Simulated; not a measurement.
**Forms of SrAl2O2: one energy to predict**

Method: DFT PBE, scalar-relativistic, plane waves, PAW. All cells share a 420 eV cutoff and Γ-centred k meshes spaced at most about 0.3 Å⁻¹ (about 0.25 or finer for metals, 2π included). No spin polarisation.

These are static total energies at zero pressure. Rows are sorted by volume; energies count from the lowest form computed. Coordination counts O atoms around Al and Sr (those within 1.25 times the shortest such distance or 1.15 times the sum of covalent radii; the shortest distance is added where it is long for a bond). The table shows 7 of 8 forms computed.

```
row    form    source  atoms           coordination  V (Å³/atom)  gap on mesh (eV)  ΔE (meV/atom)
  1   P-3m1  invented      5             Sr 6, Al 3         13.5                 0            338
  2  P6/mmm  invented      5             Sr 6, Al 2         16.0                 0              ?
  3   P-3m1  invented      5  Sr 6 from 3.8 Å, Al 4         16.9                 0            301
  4    Cmmm  invented      5             Sr 4, Al 2         17.3                 0              0
  5  I4/mmm  invented      5  Sr 8 from 3.9 Å, Al 4         17.6                 0             33
  6  I4/mmm  invented      5             Sr 2, Al 4         19.3                 0            641
  7  P4/mmm  invented      5             Sr 4, Al 2         20.1                 0            822
```

The cell of row 2:

```
Sr Al O
1.0
     5.04825    0.00000    0.00000
    -2.52413    4.37192    0.00000
     0.00000    0.00000    3.63272
Sr Al O
1 2 2
Direct
  0.00000 0.00000 0.50000
  0.33333 0.66667 0.00000
  0.66667 0.33333 0.00000
  0.33333 0.66667 0.50000
  0.66667 0.33333 0.50000
```

Problem. Estimate the missing energy, and say where the row ranks.

Solution. 230 meV/atom, which puts it above row 5 and below row 3. Counting O atoms around Al and Sr, row 2 has Sr 6, Al 2 and the lowest form (row 4) has Sr 4, Al 2. Shaken at random and relaxed again, this cell falls into a cell with space group Cmmm (No. 65), 230 meV/atom lower and the lowest form computed, so it is a saddle point or a shallow minimum.

An observed structure of this formula, if there is one, may be missing.

A magnetic state wasn't ruled out in cells without spin, among them Cmmm, I4/mmm at 17.6 Å³/atom, P6/mmm, P-3m1 at 16.9 Å³/atom, P-3m1 at 13.5 Å³/atom and others. Cells without such a test can be saddle points. Some types were kept out of the candidates beforehand, so the set may lack a known form.
